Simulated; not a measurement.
BeS, MgS, CaS: one prototype (CsCl type), with Be, Mg, Ca on the same site. Each was relaxed with r2SCAN, and the gaps are read on those cells (d direct, i indirect). The cells were built from prototypes, so some may not be known phases; spin polarisation is off.

```csv
compound,a (Å),"gap, PBE (eV)","gap, r2SCAN (eV)"
BeS,2.941,none (overlap 1.73),none (overlap 1.63)
MgS,3.263,none (overlap 0.35),0.09 i (X–M (0.80) → M)
CaS,3.477,1.34 d (M),1.79 d (M)
```

From BeS to MgS, a changes by +0.321 Å. From MgS to CaS, a changes by +0.214 Å and the r2SCAN gap by +1.70 eV.

Where bands overlap the cell is a metal at that level, and these k meshes limit energies, forces and stress.

Where an edge lies off the special points, it is a point of the mesh or the k point where a search put PBE's edge or least direct gap, reused for the other functionals, whose own edges may lie a little apart.

Run times: 13 timed runs behind this (inputs of 2 atoms) took 0.62 to 11 s of wall time each (median 2.3 s), on 2 threads of AMD EPYC 7R43 (Zen 3) or Arm Neoverse V1 (where recorded). Some hosts were shared, so the times are rough. The program was a development build.
